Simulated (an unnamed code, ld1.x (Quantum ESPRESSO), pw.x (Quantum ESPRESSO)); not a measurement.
What a changed setting does to a pw.x run (bcc Pb)

Potential: ultrasoft, ld1.x (Quantum ESPRESSO) 7.5, PBE; core [Xe] 4f14 5d10, reference 6s1 6p3; waves: 6s (bound): rcut 1.80, rcutus 2.20 bohr; 6s channel at 1.55 Ry: rcut 1.80, rcutus 2.20 bohr; 6p (bound): rcut 2.30, rcutus 3.00 bohr; 6p channel at 1 Ry: rcut 2.30, rcutus 3.00 bohr; 6d channel at -0.15 Ry: rcut 2.35, rcutus 3.10 bohr; local part: all-electron potential smoothed inside 2.35 bohr (lloc = -2); core correction: none; augmentation: PSQ, inside the norm-conserving radii.

The reference run (k-mesh 12³, cutoffs 40/320 Ry, Fermi–Dirac 0.01 Ry, mixing_beta 0.4, conv_thr 1e-9, no spin) gives 0.34 GPa at 32.037 Å³/atom, where all-electron LAPW gives 0.03 GPa. This run, with its own iteration cap, changes electron_maxstep to 4, a wrong or extreme entry chosen on purpose.

```
&control
  calculation='scf', prefix='x', pseudo_dir='./', outdir='./tmp', tstress=.true., disk_io='none'
/
&system
  ibrav=0, nat=1, ntyp=1, ecutwfc=40, ecutrho=320, nbnd=9,
  occupations='smearing', smearing='fd', degauss=0.01
/
&electrons
  conv_thr=1e-09, mixing_beta=0.4, electron_maxstep=4
/
ATOMIC_SPECIES
Pb 1.0 Pb.UPF
CELL_PARAMETERS angstrom
  -2.00077054 2.00077054 2.00077054
  2.00077054 -2.00077054 2.00077054
  2.00077054 2.00077054 -2.00077054
ATOMIC_POSITIONS crystal
Pb 0.0000 0.0000 0.0000
K_POINTS automatic
12 12 12 0 0 0
```

```bash
pw.x < Pb.scf.in > Pb.scf.out
```

Problem. How does the run end?

Solution. It does not reach self-consistency within its iteration cap.

```
Message from routine setup:
     using ibrav=0 with symmetry is DISCOURAGED, use correct ibrav instead
     lattice parameter (alat)  =       6.5487  a.u.
     unit-cell volume          =     216.1964 (a.u.)^3
     number of electrons       =         4.00
     number of Kohn-Sham states=            9
     kinetic-energy cutoff     =      40.0000  Ry
     charge density cutoff     =     320.0000  Ry
     scf convergence threshold =      1.0E-09
     Exchange-correlation= PBE
     number of k points=    72  Fermi-Dirac smearing, width (Ry)=  0.0100
     iteration #  1     ecut=    40.00 Ry     beta= 0.40
     total energy              =      -7.16260827 Ry
     estimated scf accuracy    <       0.01334023 Ry
     iteration #  2     ecut=    40.00 Ry     beta= 0.40
     total energy              =      -7.16124904 Ry
     estimated scf accuracy    <       0.00417561 Ry
     iteration #  3     ecut=    40.00 Ry     beta= 0.40
     total energy              =      -7.16141344 Ry
     estimated scf accuracy    <       0.00000462 Ry
     iteration #  4     ecut=    40.00 Ry     beta= 0.40
     total energy              =      -7.16141508 Ry
     estimated scf accuracy    <       0.00000111 Ry
     convergence NOT achieved after   4 iterations: stopping
     Message from routine punch:
     Nothing written, as per user request (disk_io='none')
```

The run took about 5 s on one core of a shared host (Neoverse-V2, 96 threads, 742 GiB, load 17).
